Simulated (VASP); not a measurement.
# TiTe (F-43m) in VASP: a series of runs

One crystal, TiTe, is run at these levels: SCAN, r2SCAN+D4, r2SCAN, SCAN0; tasks: relaxation of cell and atoms, relaxation of the atoms.

Everything below comes from runs of VASP 6.6.1. Logs are shortened: lines on timing, memory, paths and dates and some standing lists are left out, and cuts for length are marked.

**1. The structure**

Symmetry: F-43m, No. 216, cubic system. Conventional cell: a = 6.621 Å, b = 6.621 Å, c = 6.621 Å, α = 90.00°, β = 90.00°, γ = 90.00°. Ti (site symmetry -43m) is surrounded by 4 Te at 2.87 Å. Te (site symmetry -43m) is surrounded by 4 Ti at 2.87 Å.

The cell comes from a database or a generator and needn't be the stable form of this composition.

**2. Relaxation of cell and atoms, SCAN**

Contents of INCAR:

```
SYSTEM = TiTe
ALGO     = Normal         ! electronic algorithm
EDIFF    = 1E-6           ! SCF threshold, eV
EDIFFG   = -0.01          ! ionic threshold
ENCUT    = 600            ! plane-wave cutoff, eV
IBRION   = 2              ! ionic algorithm
ISIF     = 3              ! what is computed and relaxed
ISMEAR   = 0              ! smearing method
LASPH    = .True.         ! aspherical terms in the spheres
LCHARG   = .False.        ! write CHGCAR
LMIXTAU  = .True.       
LREAL    = .False.        ! projectors in reciprocal space
LWAVE    = .False.        ! write WAVECAR
METAGGA  = SCAN           ! meta-GGA
NELM     = 80             ! most SCF steps
NSW      = 40             ! ionic steps
PREC     = Accurate       ! precision mode
SIGMA    = 0.05           ! smearing width, eV
```

Contents of KPOINTS:

```
k-points
0
Gamma
  7 7 7
  0 0 0
```

Contents of POSCAR:

```
TiTe
1.0
    0.0000000000      3.3105989600      3.3105989600
    3.3105989600      0.0000000000      3.3105989600
    3.3105989600      3.3105989600      0.0000000000
Ti Te
1 1
Direct
    0.0000000000      0.0000000000      0.0000000000
    0.2500000000      0.2500000000      0.2500000000
```

Potentials or basis: VASP PAW PBE potentials, release 64 (Ti_sv, Te).

The run is started by

```bash
cat potpaw_PBE.64/Ti_sv/POTCAR potpaw_PBE.64/Te/POTCAR > POTCAR
mpirun -np 1 vasp_std > vasp.out
```

OUTCAR:

```text
SYSTEM = TiTe
   EDIFF = 1E-6
   EDIFFG = -0.01
   ENCUT = 600
   IBRION = 2
   ISIF = 3
   ISMEAR = 0
   LASPH = .True.
   LREAL = .False.
   METAGGA = SCAN
   NELM = 80
   NSW = 40
   PREC = Accurate

 ion  position               nearest neighbor table
   1  0.000  0.000  0.000-   2 2.87   2 2.87   2 2.87   2 2.87
   2  0.250  0.250  0.250-   1 2.87   1 2.87   1 2.87   1 2.87

  LATTYP: Found a face centered cubic cell.
 ALAT       =     6.6211979200

  Lattice vectors:

 A1 = (   0.0000000000,   3.3105989600,   3.3105989600)
 A2 = (   3.3105989600,   0.0000000000,   3.3105989600)
 A3 = (   3.3105989600,   3.3105989600,   0.0000000000)

Analysis of symmetry for initial positions (statically):
=====================================================================
 Subroutine PRICEL returns:
 Original cell was already a primitive cell.

 Routine SETGRP: Setting up the symmetry group for a
 face centered cubic supercell.

 Subroutine GETGRP returns: Found 24 space group operations
 (whereof 24 operations were pure point group operations)
 out of a pool of 48 trial point group operations.

The static configuration has the point symmetry T_d .

Analysis of symmetry for dynamics (positions and initial velocities):
=====================================================================
 Subroutine PRICEL returns:
 Original cell was already a primitive cell.

 Routine SETGRP: Setting up the symmetry group for a
 face centered cubic supercell.

 Subroutine GETGRP returns: Found 24 space group operations
 (whereof 24 operations were pure point group operations)
 out of a pool of 48 trial point group operations.

The dynamic configuration has the point symmetry T_d .

 Subroutine INISYM returns: Found 24 space group operations
 (whereof 24 operations are pure point group operations),
 and found     1 'primitive' translations

----------------------------------------------------------------------------------------

                                     Primitive cell

  volume of cell :      72.5688

  direct lattice vectors                    reciprocal lattice vectors
     0.000000000  3.310598960  3.310598960    -0.151030072  0.151030072  0.151030072
     3.310598960  0.000000000  3.310598960     0.151030072 -0.151030072  0.151030072
     3.310598960  3.310598960  0.000000000     0.151030072  0.151030072 -0.151030072

  length of vectors
     4.681893949  4.681893949  4.681893949     0.261591759  0.261591759  0.261591759

  position of ions in fractional coordinates (direct lattice)
     0.000000000  0.000000000  0.000000000
     0.250000000  0.250000000  0.250000000

  ion indices of the primitive-cell ions
   primitive index   ion index
                 1           1
                 2           2

----------------------------------------------------------------------------------------

 KPOINTS: k-points

Automatic generation of k-mesh.
 Grid dimensions read from file:
 generate k-points for:    7    7    7

 Generating k-lattice:

  Cartesian coordinates                     Fractional coordinates (reciprocal lattice)
    -0.021575725  0.021575725  0.021575725     0.142857143  0.000000000  0.000000000
     0.021575725 -0.021575725  0.021575725     0.000000000  0.142857143  0.000000000
     0.021575725  0.021575725 -0.021575725     0.000000000  0.000000000  0.142857143

  Length of vectors
     0.037370251  0.037370251  0.037370251

  Shift w.r.t. Gamma in fractional coordinates (k-lattice)
     0.000000000  0.000000000  0.000000000

 Subroutine IBZKPT returns following result:
 ===========================================

 Found     20 irreducible k-points:

 Following reciprocal coordinates:
            Coordinates               Weight
  0.000000  0.000000  0.000000      1.000000
  0.142857  0.000000  0.000000      8.000000
  0.285714  0.000000  0.000000      8.000000
  0.428571  0.000000  0.000000      8.000000
  0.142857  0.142857  0.000000      6.000000
  0.285714  0.142857  0.000000     24.000000
[... 12 lines left out ...]
 -0.428571  0.428571  0.142857     24.000000
 -0.285714  0.428571  0.142857     24.000000
   k-points           NKPTS =     20   k-points in BZ     NKDIM =     20   number of bands    NBANDS=     13
   number of dos      NEDOS =    301   number of ions     NIONS =      2
   total plane-waves  NPLWV =  64000
   dimension x,y,z NGX =    40 NGY =   40 NGZ =   40
   dimension x,y,z NGXF=    80 NGYF=   80 NGZF=   80
   ions per type =               1   1
   NGX,Y,Z   is equivalent  to a cutoff of  14.20, 14.20, 14.20 a.u.
   NGXF,Y,Z  is equivalent  to a cutoff of  28.41, 28.41, 28.41 a.u.
 SYSTEM =  TiTe
   PREC   = accura    normal or accurate (medium, high low for compatibility)
   ISTART =      0    job   : 0-new  1-cont  2-samecut
   ICHARG =      2    charge: 1-file 2-atom 10-const
   ISPIN  =      1    spin polarized calculation?
   LNONCOLLINEAR =      F non collinear calculations
   LSORBIT =      F    spin-orbit coupling
   LASPH  =      T    aspherical Exc in radial PAW
   ENCUT  =  600.0 eV  44.10 Ry    6.64 a.u.   9.35  9.35  9.35*2*pi/ulx,y,z
   NELM   =     80;   NELMIN=  2; NELMDL= -5     # of ELM steps
   EDIFF  = 0.1E-05   stopping-criterion for ELM
   LREAL  =      F    real-space projection
   EDIFFG = -.1E-01   stopping-criterion for IOM
   NSW    =     40    number of steps for IOM
   IBRION =      2    ionic relax: 0-MD 1-quasi-New 2-CG
   NFREE  =      1    steps in history (QN), initial steepest desc. (CG)
   ISIF   =      3    stress and relaxation
   ISYM   =      2    0-nonsym 1-usesym 2-fastsym
   POTIM  = 0.5000    time-step for ionic-motion
   TEBEG  =    0.0;   TEEND  =   0.0 temperature during run
   PSTRESS=    0.0 pullay stress
   NELECT =      18.0000    total number of electrons
   NUPDOWN=      -1.0000    fix difference up-down
   EMIN   =  10.00;   EMAX   =-10.00  energy-range for DOS
   EFERMI =   0.00;   METHOD = LEGACY
   ISMEAR =     0;   SIGMA  =   0.05  broadening in eV -4-tet -1-fermi 0-gaus
   EFERMI_NEDOS =   21; number of points for ismear=-14 and -15
   IALGO  =     38    algorithm
   IMIX   =      4    mixing-type and parameters
     AMIX     =   0.40;   BMIX     =  1.00
     AMIX_MAG =   1.60;   BMIX_MAG =  1.00
  volume/ion in A,a.u.               =      36.28       244.86
  Fermi-wavevector in a.u.,A,eV,Ry     =   1.028606  1.943784 14.395379  1.058030
  Thomas-Fermi vector in A             =   2.162611
   LORBIT       =      0    0 simple, 1 ext, 2 COOP (PROOUT), +10 PAW based schemes
   METAGGA = SCAN    functional components
   LHFCALC =     F    Hartree Fock is set to
   AEXX    =    0.0000 exact exchange contribution
   IVDW    =     0    specifies the selected vdW correction
   LEPSILON=     F    determine dielectric tensor
   LRPA    =     F    only Hartree local field effects (RPA)
 conjugate gradient relaxation of ions
 non-spin polarized calculation
 Gauss-broadening in eV      SIGMA  =   0.05
  energy-cutoff  :      600.00
  volume of cell :       72.57
 maximum number of plane-waves:      2442
 NGX is ok and might be reduce to    40
   NGX = 19   NGY = 19   NGZ = 19

--------------------------------------- Ionic step        1  -------------------------------------------

 number of electron      17.9999998 magnetization

 Free energy of the ion-electron system (eV)
  ---------------------------------------------------
  ext. energy  EPLUGINS =         0.00000000
  ---------------------------------------------------
  free energy    TOTEN  =       -53.06303619 eV

  energy without entropy =      -53.05098354  energy(sigma->0) =      -53.05700987

 E-fermi :   4.3698     XC(G=0):  -8.7154

 val. band max:        4.3692380602   @ k =   0.1429   0.1429   0.0000
 cond. band min:       4.3772082199   @ k =  -0.2857   0.1429   0.0000
 fundamental gap:      0.0079701597
 Fermi energy:         4.3698322223

 k-point     1 :       0.0000    0.0000    0.0000
  band No.  band energies     occupation
      1     -56.1402      2.00000
      2     -31.2859      2.00000
      3     -31.2858      2.00000
      4     -31.2857      2.00000
      5      -8.1746      2.00000
      6       1.0687      2.00000
      7       1.0687      2.00000
      8       1.0687      2.00000
      9       4.5295      0.00001
     10       4.5296      0.00001
     11       5.4354      0.00000
     12       6.6090      0.00000
     13       6.6090      0.00000

 k-point     2 :       0.1429    0.0000    0.0000
  band No.  band energies     occupation
      1     -56.1402      2.00000
      2     -31.2867      2.00000
      3     -31.2861      2.00000
      4     -31.2860      2.00000
      5      -8.0990      2.00000
      6       0.7118      2.00000
      7       1.0862      2.00000
      8       1.0863      2.00000
      9       4.4957      0.00037
     10       4.4958      0.00037
     11       5.6303      0.00000
[... 454 lines left out ...]
 POSITION                                       TOTAL-FORCE (eV/Angst)
 -----------------------------------------------------------------------------------
      0.00000      0.00000      0.00000        -0.000000      0.000000     -0.000000
      1.55388      1.55388      1.55388         0.000000     -0.000000      0.000000
 -----------------------------------------------------------------------------------
    total drift:                               -0.000002     -0.000002     -0.000002

  FREE ENERGIE OF THE ION-ELECTRON SYSTEM (eV)
  ---------------------------------------------------
  free  energy   TOTEN  =       -53.3983718595 eV

  energy  without entropy=      -53.3890867074  energy(sigma->0) =      -53.39372928

--------------------------------------- Ionic step        6  -------------------------------------------

 number of electron      18.0000001 magnetization

 Free energy of the ion-electron system (eV)
  ---------------------------------------------------
  ext. energy  EPLUGINS =         0.00000000
  ---------------------------------------------------
  free energy    TOTEN  =       -53.39838513 eV

  energy without entropy =      -53.38911157  energy(sigma->0) =      -53.39374835

 E-fermi :   5.9449     XC(G=0):  -9.5591

 val. band max:        5.9426094437   @ k =  -0.2857   0.4286   0.1429
 cond. band min:       5.9460864087   @ k =  -0.2857   0.2857   0.0000
 fundamental gap:      0.0034769650
 Fermi energy:         5.9448997757

 k-point     1 :       0.0000    0.0000    0.0000
  band No.  band energies     occupation
      1     -54.2883      2.00000
      2     -29.4640      2.00000
      3     -29.4633      2.00000
      4     -29.4633      2.00000
      5      -7.1996      2.00000
      6       2.3191      2.00000
      7       2.3192      2.00000
      8       2.3192      2.00000
      9       6.1185      0.00000
     10       6.1194      0.00000
     11       7.7387      0.00000
     12       9.0773      0.00000
     13       9.0774      0.00000

 k-point     2 :       0.1429    0.0000    0.0000
  band No.  band energies     occupation
      1     -54.2882      2.00000
      2     -29.4663      2.00000
      3     -29.4642      2.00000
      4     -29.4637      2.00000
      5      -7.0859      2.00000
      6       1.9150      2.00000
      7       2.3509      2.00000
      8       2.3510      2.00000
      9       6.0688      0.00046
     10       6.0696      0.00042
     11       7.8797      0.00000
[... 310 lines left out ...]
 POSITION                                       TOTAL-FORCE (eV/Angst)
 -----------------------------------------------------------------------------------
      0.00000      0.00000      0.00000         0.000000      0.000000      0.000000
      1.55363      1.55363      1.55363        -0.000000     -0.000000     -0.000000
 -----------------------------------------------------------------------------------
    total drift:                               -0.000002     -0.000002     -0.000002

  FREE ENERGIE OF THE ION-ELECTRON SYSTEM (eV)
  ---------------------------------------------------
  free  energy   TOTEN  =       -53.3983851330 eV

  energy  without entropy=      -53.3891115706  energy(sigma->0) =      -53.39374835

 reached required accuracy - stopping structural energy minimisation
```

Run time: 5.2 min. Hardware: 1 thread of Intel Xeon 6975P-C (Granite Rapids), shared host; peak memory 0.29 GiB.

What came out:

```
Free energy                            : -53.3984 eV
Relaxed volume                         : 30.00 Å³/atom
Relaxed cell                           : a = 4.394 Å, b = 4.394 Å, c = 4.394 Å, α = 60.00°, β = 60.00°, γ = 60.00°
Space group after relaxing (to 0.05 Å) : F-43m (No. 216)
Energy gained by relaxing              : 167.7 meV/atom
Ionic steps                            : 6
Pressure after relaxing                : 0.0 GPa
Band gap on the k mesh                 : none (metal or under the smearing width)
```

Step by step:
| step | energy change (eV) | largest force (eV/Å) | pressure (GPa) | volume (Å³) |
| --- | --- | --- | --- | --- |
| 1 | 0.0000 | 0.0000 | -7.31 | 72.57 |
| 2 | -0.2949 | 0.0000 | 3.87 | 56.52 |
| 3 | -0.3354 | 0.0000 | -0.06 | 60.03 |
| 4 | -0.3352 | 0.0000 | 0.15 | 59.79 |
| 5 | -0.3353 | 0.0000 | -0.06 | 60.03 |
| 6 | -0.3353 | 0.0000 | -0.04 | 60.00 |

Final structure:
```xyz
2
Lattice="0.0000 3.1073 3.1073 3.1073 0.0000 3.1073 3.1073 3.1073 0.0000" Properties=species:S:1:pos:R:3 pbc="T T T"
Ti    0.0000    0.0000    0.0000
Te    1.5536    1.5536    1.5536
```

Caveat: the volume moved by over 15 % at a fixed basis, so the end points are rough; the PAW data sets were made with another functional, which shifts forces and pressure a little.

**3. Relaxation of cell and atoms, r2SCAN+D4**

Contents of INCAR:

```
SYSTEM = TiTe
PREC = Accurate
ENCUT = 600
EDIFF = 1E-7
ISMEAR = 0
SIGMA = 0.05
LREAL = .False.
LASPH = .True.
NELM = 60
ALGO = Normal
ISIF = 3
LWAVE = .False.
LCHARG = .False.
METAGGA = R2SCAN
LMIXTAU = .True.
IVDW = 13
VDW_S6 = 1.0
VDW_S8 = 0.6018749
VDW_A1 = 0.51559235
VDW_A2 = 5.77342911
IBRION = 2
NSW = 60
EDIFFG = -0.005
```

Contents of KPOINTS:

```
Automatic mesh
0
Gamma
  7 7 7
  0 0 0
```

POSCAR is that of step 2.

Potentials or basis: VASP PAW PBE potentials, release 64 (Ti_sv, Te).

The run is started by

```bash
cat potpaw_PBE.64/Ti_sv/POTCAR potpaw_PBE.64/Te/POTCAR > POTCAR
mpirun -np 1 vasp_std > vasp.out
```

Run time: 3.3 min. Hardware: 1 thread of Intel Xeon 6975P-C (Granite Rapids), shared host; peak memory 0.27 GiB.

Results (log left out):

| Item | Value |
| --- | --- |
| Free energy | -38.9342 eV |
| Relaxed volume | 29.83 Å³/atom |
| Relaxed cell | a = 4.386 Å, b = 4.386 Å, c = 4.386 Å, α = 60.00°, β = 60.00°, γ = 60.00° |
| Space group after relaxing (to 0.05 Å) | F-43m (No. 216) |
| Energy gained by relaxing | 182.5 meV/atom |
| Ionic steps | 3 |
| Pressure after relaxing | 0.0 GPa |
| Band gap on the k mesh | none (metal or under the smearing width) |
| Dispersion energy per atom | -0.137 eV |

The path:
```
step  energy change (eV)  largest force (eV/Å)  pressure (GPa)  volume (Å³)
   1              0.0000                0.0000           -7.60        72.57
   2             -0.3172                0.0000            4.38        55.95
   3             -0.3651                0.0000            0.02        59.65
```

Final structure:
```
Ti Te
1.0
     0.00000    3.10120    3.10120
     3.10120    0.00000    3.10120
     3.10120    3.10120    0.00000
Ti Te
1 1
Direct
  0.00000 0.00000 0.00000
  0.25000 0.25000 0.25000
```

Levels at points of the mesh, in eV from the Fermi level:
| k point | band 6 | band 7 | band 8 | band 9 | band 10 | band 11 | band 12 | band 13 |
| --- | --- | --- | --- | --- | --- | --- | --- | --- |
| (0.00, 0.00, 0.00) | -3.67 | -3.67 | -3.67 | 0.17 | 0.17 | 1.99 | 3.13 | 3.13 |

Caveat: the volume moved by over 15 % at a fixed basis, so the end points are rough; the PAW data sets were made with another functional, which shifts forces and pressure a little; pairwise dispersion overbinds metals, which lowers pressure and volume.

[end of part 1 of 2]
